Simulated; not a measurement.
ZnHgO2 (ordering on zincblende) by several functionals

All numbers come from a PAW code. (Calculated; non-magnetic; the phase may be known or hypothetical.)

Structure: an ordered 4-atom cell of ZnHgO2 on the zincblende lattice (R3m), at its r2SCAN minimum. Around Zn lie 4 O at 1.90–2.02 Å; around Hg lie 4 O at 2.20–2.26 Å; around O lie 3 Zn at 2.02 Å and 1 Hg at 2.20 Å; around O lie 1 Zn at 1.90 Å and 3 Hg at 2.26 Å.

Space group R3m:H (No. 160). a = 3.330 Å, b = 3.330 Å, c = 17.789 Å, α = 90.00°, β = 90.00°, γ = 120.00°

| atom | site | symmetry | x | y | z |
| --- | --- | --- | --- | --- | --- |
| Zn | 3a | 3m | 0.0000 | 0.0000 | 0.0011 |
| Hg | 3a | 3m | 0.3333 | 0.6667 | 0.1752 |
| O | 3a | 3m | 0.3333 | 0.6667 | 0.2988 |
| O | 3a | 3m | 0.0000 | 0.0000 | 0.1082 |

Gaps on the r2SCAN cell, each the least over its mesh and the special points:
```csv
level,k mesh,gap (eV),kind,edges,least direct gap (eV),rough cost
PBE,10×10×10,none (overlap 0.02),–,–,–,40 core-seconds
PBE+SOC,10×10×10,0.03,indirect,"(0.100, 0.200, 0.200) → Γ",0.05,4 core-minutes
r2SCAN,10×10×10,0,–,–,–,2.4 core-minutes
HSE06,6×6×6,0.43,direct,Γ,0.43,12 core-minutes
```
All runs use a smearing of 0.02 eV.
Wave cutoffs: 420 eV, 500 eV (r2SCAN). Gaps under 0.1 eV (PBE+SOC) can't be told from a closed one: the bands may be in normal order or already inverted, which a gap's size doesn't show.
Costs come from shared machines and give only the order; PBE's includes the band path. The runs had 2 threads of Arm Neoverse N1, on a shared host.

With HSE06 the gap is 0.43 eV and direct, at Γ. PBE+SOC gives an indirect gap of 0.03 eV, from k = (0.100, 0.200, 0.200) to Γ; the least direct gap is 0.05 eV at Γ. (This is within a few times the smearing of 0.02 eV, so the filling near the edges can be smeared.) Least and direct gap differ so little that the kind isn't settled. With so small a gap spin-orbit coupling can invert the bands, which the size of the gap doesn't show: the edges may have crossed and parted again.

Direct and least gap lie within 0.04 eV at some levels, so the kind of gap isn't settled.

Only the levels marked +SOC include spin-orbit coupling.

Coordinates of k points refer to the reciprocal vectors of the primitive cell of the runs.
